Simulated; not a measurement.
ThMg2 in the MgCu2-type structure

The computed numbers are results of PBE, scalar-relativistic (no spin polarisation) in a plane-wave PAW code at 420 eV, 6×6×6 k-mesh, Gaussian smearing of 0.05 eV. The datasets are the program's generated set soft_2.

```
CELL_PARAMETERS angstrom
0.00000 4.27895 4.27895
4.27895 0.00000 4.27895
4.27895 4.27895 0.00000
ATOMIC_POSITIONS crystal
Th 0.75000 0.75000 0.75000
Th 0.50000 0.50000 0.50000
Mg 0.12500 0.12500 0.12500
Mg 0.62500 0.12500 0.12500
Mg 0.12500 0.62500 0.12500
Mg 0.12500 0.12500 0.62500
```

The start was a prototype's sites filled with these elements; the Crystallography Open Database holds the compound in this structure.

Cell and atoms are those of this level's equilibrium.

The cell has space group Fd-3m (read at 0.01 Å). In it the stress is -0.01, -0.01, -0.01, 0.00, 0.00, 0.00 GPa and the largest force component 0.000 eV/Å. Each change below starts from this cell, without further relaxation. Stress is in GPa, positive in compression, in the order xx, yy, zz, yz, xz, xy; energies are counted from the cell above and are free energies with the smearing's entropy, which match forces and stress in a metal.

One atom was moved along a Cartesian axis, and these forces appeared. Which atom, and about how far?
| atom | Fx (eV/Å) | Fy | Fz |
| --- | --- | --- | --- |
| Th1 | -0.023 | -0.023 | 0.081 |
| Th2 | -0.030 | -0.030 | 0.110 |
| Mg3 | -0.081 | -0.081 | -0.464 |
| Mg4 | -0.004 | 0.134 | 0.140 |
| Mg5 | 0.134 | -0.004 | 0.140 |
| Mg6 | 0.004 | 0.004 | -0.005 |

Atom 3 (Mg) is moved by 0.12 Å along z; the energy changes by 27.8 meV per cell.

What happens when atom 5 (Mg) is moved by 0.12 Å along x?

The energy changes by 27.8 meV per cell, and the force on it along the shift is -0.464 eV/Å (−F/u = 3.87 eV/Å²). Stress: 0.08, 0.05, 0.05, 0.00, 0.00, 0.00.
| atom | Fx (eV/Å) | Fy | Fz |
| --- | --- | --- | --- |
| Th1 | 0.110 | 0.030 | -0.030 |
| Th2 | 0.081 | 0.023 | -0.023 |
| Mg3 | 0.140 | 0.004 | 0.134 |
| Mg4 | 0.140 | -0.134 | -0.004 |
| Mg5 | -0.464 | 0.081 | -0.081 |
| Mg6 | -0.005 | -0.004 | 0.004 |
In a harmonic crystal the energy would rise by −½F·u = ½ × 3.87 × 0.12² eV = 27.8 meV, which matches.

What stress follows from an engineering strain of 2 % in xz, atoms carried along?

0.00, 0.01, 0.00, 0.00, -0.50, 0.00 GPa; the energy changes by 4.8 meV per cell.
```
atom  Fx (eV/Å)      Fy     Fz
 Th1      0.000   0.089  0.000
 Th2      0.000  -0.089  0.000
 Mg3      0.000   0.000  0.000
 Mg4      0.000   0.000  0.000
 Mg5      0.000   0.000  0.000
 Mg6      0.000   0.000  0.000
```
The change of the stress over the strain gives a clamped-atom stiffness of about 25 GPa for this component.
In a harmonic crystal the energy would rise by V(½Cε² − σ₀ε), with σ₀ the stress of the unstrained cell, = 4.9 meV, which matches.

A single strain component, atoms carried along, gave the stress 0.00, 0.00, 0.01, 0.00, 0.00, 0.50. Which component, and about how large?

An engineering strain of -2 % in xy; the energy changes by 4.8 meV per cell.

All atoms and the cell are disturbed at random:
```
CELL_PARAMETERS angstrom
-0.04478 4.24689 4.27952
4.31375 -0.03578 4.27051
4.30097 4.22510 -0.02299
ATOMIC_POSITIONS crystal
Th 0.74145 0.74939 0.75947
Th 0.48789 0.51094 0.48879
Mg 0.13272 0.12422 0.10763
Mg 0.61688 0.12377 0.14539
Mg 0.12664 0.62227 0.12726
Mg 0.14441 0.11942 0.62146
```
Give the energy change, the stress and the forces.

106.3 meV per cell; stress -0.49, 0.30, -0.13, 0.24, 0.53, 0.26 GPa.
```
atom  Fx (eV/Å)      Fy      Fz
 Th1     -0.118   0.196   0.094
 Th2      0.004   0.365   0.188
 Mg3      0.370   0.153  -0.041
 Mg4     -0.418  -0.151   0.250
 Mg5      0.013  -0.185  -0.094
 Mg6      0.150  -0.379  -0.397
```

All atoms and the cell are disturbed at random:
```
CELL_PARAMETERS angstrom
0.01030 4.20493 4.25850
4.21007 -0.05622 4.32502
4.21349 4.27486 -0.05963
ATOMIC_POSITIONS crystal
Th 0.74063 0.75219 0.75848
Th 0.50585 0.48530 0.51069
Mg 0.12775 0.13359 0.12625
Mg 0.61860 0.12987 0.11701
Mg 0.13042 0.62231 0.12177
Mg 0.12676 0.12673 0.61580
```
Give the energy change, the stress and the forces.

92.3 meV per cell; stress 1.38, 0.66, 0.04, 1.09, -0.38, -0.06 GPa.
```tsv
atom	Fx (eV/Å)	Fy	Fz
Th1	-0.279	-0.087	0.158
Th2	0.088	-0.264	0.120
Mg3	-0.281	-0.258	-0.395
Mg4	-0.059	0.451	0.163
Mg5	0.326	-0.117	0.079
Mg6	0.206	0.275	-0.124
```

Spin–orbit coupling, which matters for such heavy elements, is left out.

Run times: 7 timed runs behind this (PBE single point; inputs of 6 atoms) took 7.2 to 25 s of wall time each (median 21 s), on 4 threads of Arm Neoverse N1. Launch command: `dft run input.yaml --threads 4 --pin off --max-ram 8192MiB --backend cpu --events-out ev --progress --plain --runs-dir out`. The hosts were shared, so the times are rough. The program was a development build.
